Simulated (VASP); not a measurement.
VO, 2 atoms in the cell. It takes space group F-43m (No. 216, cubic). Conventional cell: a = 4.786 Å, b = 4.786 Å, c = 4.786 Å, α = 90.00°, β = 90.00°, γ = 90.00°. V (site symmetry -43m) is surrounded by 4 O at 2.07 Å. O (site symmetry -43m) has 4 V at 2.07 Å as nearest neighbours. The cell comes from a database or a generator and needn't be the stable form of this composition.

| Property | Result |
| --- | --- |
| Program | VASP 6.6.1 |
| Task | single point |
| Functional | PBEsol |
| Potentials or basis | VASP PAW PBE potentials, release 64 (V_sv, O) |
| Cutoff | 520 eV |
| k mesh | 7 × 7 × 7 |
| Occupations | gaussian, width 0.05 eV |
| Spin | collinear spin, random start |
| Starting moments | [-1.94, 0.0] μB |
| Hubbard terms | V d U = 2 eV |
| Further INCAR settings | ALGO = Normal; EDIFF = 1e-07; NBANDS = 20 |

Potentials or basis: VASP PAW PBE potentials, release 64 (V_sv, O).

Launch:

```bash
$ cat potpaw_PBE.64/V_sv/POTCAR potpaw_PBE.64/O/POTCAR > POTCAR
$ mpirun -np 1 vasp_std > vasp.out
```

Hardware: 1 thread of Intel(R) Xeon(R) Platinum 8375C CPU @ 2.90GHz (Ice Lake), on a shared host.

**Question.** Estimate the wall time of this run.

**Answer.** It took 46 s on 1 thread of Intel(R) Xeon(R) Platinum 8375C CPU @ 2.90GHz (Ice Lake), with other jobs on the host, peak memory 0.18 GiB. Counts: scf iterations 22, k points 20.
